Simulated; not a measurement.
An input:

```yaml
crystal:
  lattice:
    - [-1.9475601983, 1.9475601983, 1.9475601983]
    - [1.9475601983, -1.9475601983, 1.9475601983]
    - [1.9475601983, 1.9475601983, -1.9475601983]
  atoms:
    - { symbol: Sn, position: [0.0, 0.0, 0.0] }
hamiltonian:
  xc: rpbe
  pseudopotentials:
    kind: paw
    paw:
      Sn: "pseudopotentials/Sn.paw"
basis:
  ecutwfc: 420
  fft_grid_basis: typed
kpoints:
  mp_grid: { grid: [13, 13, 13], shift: [0, 0, 0] }
magnetization:
  spin_polarized: false
scf:
  occupations: { method: fermi_dirac, width: 0.1 }
  lower_state_search: "off"
output:
  stress: true
```

Output

```
Engine: dft, x86_64-unknown-linux-gnu
Pseudopotentials: kind: paw
Pseudopotential: Sn, paw, valence charge 14, recommended cutoff 420 eV (normal) 
Functional definition: RPBE
  parameter kappa = 0.804
  parameter beta = 0.06672455060314922
  exchange = rpbe_x(kappa = kappa, mu = beta*pi^2/3)
  correlation = pbe_c(beta = beta)
Crystal: 1 atoms, lattice volume = 29.548 Å³
Basis set: ecut = 420 eV, 603 PW (Γ)
Bands: 11, of which v1, the nominal top of the filled ones, is band 7 counted from 1 (6 counted from 0)
Symmetry: 48 space group operations
Space group: Im-3m (ITA 229), of the structure as read, at distance tolerance 3.1e-5 Å
k-points: 84 of 2197
Non-local potential: Sn, projectors of the file, l = 0: 2, l = 1: 2, l = 2: 2, l = 3: 2
PAW form: soft (Blöchl's): semilocal exchange-correlation on the pseudo side does not see the compensation charge
PAW frozen core: Sn, regenerated for the run's functional, and the local potential with it (the file was generated under x = pbe(κ = 0.804, μ = 0.2195149727645171), c = pbe(β = 0.06672455060314922))
PAW one-centre angular grid: Sn, 590 points (default); XC on 64 Gauss nodes
Initial density: superposition of atomic densities (neutral atoms: chi_scale 0, normalization atom), corrected by the library's trained network
Initial wavefunctions: pseudopotential atomic-orbital guess
Functional: x = rpbe, c = pbe(β = 0.06672455060314922)
SCF iter   1: F=—  HF=-6032.699153 eV  |F-HF|=—  |Δ(HF+E_count)|=         —  Δρ=2.26e-3  dr2=7.56e-4  ethr=1.77e-3  ⟨swp⟩=5.0  Hψ=5364  notcnv=0
SCF iter   2: F=—  HF=-6032.698370 eV  |F-HF|=—  |Δ(HF+E_count)|=   7.83e-4  Δρ=9.55e-4  dr2=1.52e-4  ethr=5.40e-6  ⟨swp⟩=2.0  Hψ=2100  notcnv=0
SCF iter   3: F=—  HF=-6032.698391 eV  |F-HF|=—  |Δ(HF+E_count)|=   2.14e-5  Δρ=3.98e-4  dr2=3.67e-5  ethr=1.08e-6  ⟨swp⟩=1.0  Hψ=915  notcnv=0
SCF iter   4: F=—  HF=-6032.698399 eV  |F-HF|=—  |Δ(HF+E_count)|=   8.14e-6  Δρ=8.46e-5  dr2=2.80e-6  ethr=2.62e-7  ⟨swp⟩=1.3  Hψ=978  notcnv=0
iter 5 did not close the SCF: its close was put off for the readings that it lacked (scf_convergence_deferred on its scf_iter line)
SCF iter   5: F=-6032.698399 eV  HF=-6032.698399 eV  |F-HF|=1.09e-8  |Δ(HF+E_count)|=   6.76e-8  Δρ=6.64e-6  dr2=8.28e-9  ethr=2.00e-8  ⟨swp⟩=2.3  Hψ=1413  notcnv=0
SCF iter   6: F=-6032.698399 eV  HF=-6032.698399 eV  |F-HF|=2.37e-10  |Δ(HF+E_count)|=   1.14e-8  Δρ=1.07e-6  dr2=1.45e-10  ethr=5.91e-11  ⟨swp⟩=2.3  Hψ=3002  notcnv=0
SCF 1 converged in 6 iterations: F = -6032.698399 eV  dr2 = 1.45e-10
SCF converged after 6 iterations
Free energy (F): -6032.698399 eV
Harris-Foulkes:  -6032.698399 eV  (|F-HF|=2.37e-10)
Internal energy: -6032.676744 eV  (E = F + TS)
E sigma→0 (E₀):  -6032.687571 eV
Entropy (-TS):   -0.021656 eV (-21.656 meV/atom)
Fermi energy:    9.768330 eV
--- Per-component energies (eV) ---
  E_band       = -95.595246
  E_kinetic    = 184.546312
  E_local      = -880.024460  (includes V_loc(G=0)·N_el)
  E_nonlocal   = -33.465452
  E_hartree    = 540.417995
  E_xc         = -382.921408
  E_vxc        = -94.800494  (∫ρ·V_xc dr)
  E_paw        = -4142.796170  (= ΣΔE_a)
  E_vpaw       = -352.687460  (= ΣTr[D̂ρ^β])
  E_aug_tail   = -0.000000  (compensation charges beyond the density's cutoff)
  E_ewald      = -1318.459838
  E_core_change = 0.026277  (= ΣΔE_core)
  E_smearing   = -0.021656  (= −TS)
  E_closure    = 0.000000  (closes the sum)
  Σ components = -6032.698399   (vs F -6032.698399, Δ=0.00e0)
--- Stress (GPa, compression-positive) ---
       -1.297541       0.000000      -0.000000
       -0.000000      -1.297541      -0.000000
       -0.000000       0.000000      -1.297541
  P = ⅓ Tr σ = -1.2975 GPa (-12.975 kbar)
```

Cost: the RPBE equation of state behind this needed 1.6 s on 2 threads of Intel Xeon Platinum 8175M (Skylake/Cascade Lake). The host was shared, and the program was a development build.
